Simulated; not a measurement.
Relaxed sheet of YbBrCl:

```
CELL_PARAMETERS angstrom
4.10255 0.00000 0.00000
-2.05127 3.55291 0.00000
0.00000 0.00000 32.00000
ATOMIC_POSITIONS crystal
Yb 0.00000 0.00000 0.50263
Cl 0.33333 0.66667 0.54669
Br 0.66667 0.33333 0.45068
```

Method: DFT PBE+D3(BJ), scalar-relativistic, plane waves, PAW. Settings: cutoff 420 eV, Γ-centred mesh 9×9×1 on the computed 3-atom cell, Gaussian smearing of 0.02 eV; no spin polarisation. No periodic images along c.

Atoms relax at each strain; gaps are the least on the k mesh and, where one was run, the band path; stress is positive in compression. Unstrained, the thickness is 3.072 Å; its gap was read on the k mesh alone and doesn't compare with the rows, so it is left out.

Under biaxial strain:

| strain (%) | ΔE (meV/cell) | σxx (N/m) | σyy (N/m) | gap | thickness (Å) |
| --- | --- | --- | --- | --- | --- |
| -4 | 45.5 | 1.36 | 1.36 | 0.90 eV | 3.226 |
| -2 | 10.9 | 0.61 | 0.61 | 1.02 eV | 3.153 |
| +2 | ? | ? | ? | ? | ? |
| +4 | 38.8 | -0.99 | -0.99 | 0.94 eV | 2.916 |
| +7 | 113.0 | -1.57 | -1.57 | 0.80 eV | 2.797 |

(1) Fill in the missing row.

Spin-orbit coupling is left out, which matters for the bands of heavy elements. Without a Hubbard U the f levels lie too near the Fermi level, so gaps, band edges and the localisation of f electrons are unreliable. The sheet is a generated trial structure of the 1T type, which may not exist.

Results:

(1) ΔE (meV/cell): 10.0, σxx (N/m): -0.54, σyy (N/m): -0.54, gap: 1.04 eV, thickness (Å): 2.997.

The stresses at ±2 % give slopes of 29 (xx) and 29 N/m (yy), which are C11 + C12 and C22 + C12 of the sheet. The energy agrees: (ΔE₊ + ΔE₋)/(ε²·A) with A = 14.58 Å² is 58 N/m, against their sum of 58 N/m.

Wall time of the runs with 3 atoms in the input, where recorded: PBE+D3(BJ) cell relaxation, 5.2 s; PBE+D3(BJ) relaxation (5 runs), 9.2 to 12 s each. They ran on 8 threads of Intel Xeon Platinum 8488C (Sapphire Rapids). Launch command: `dft run input.yaml --threads 8 --pin off --max-ram 14336MiB --backend cpu --events-out ev --progress --plain --runs-dir out`. The times give a sense of scale, and aren't a controlled comparison. The hosts were shared with other jobs. The program was a development build.
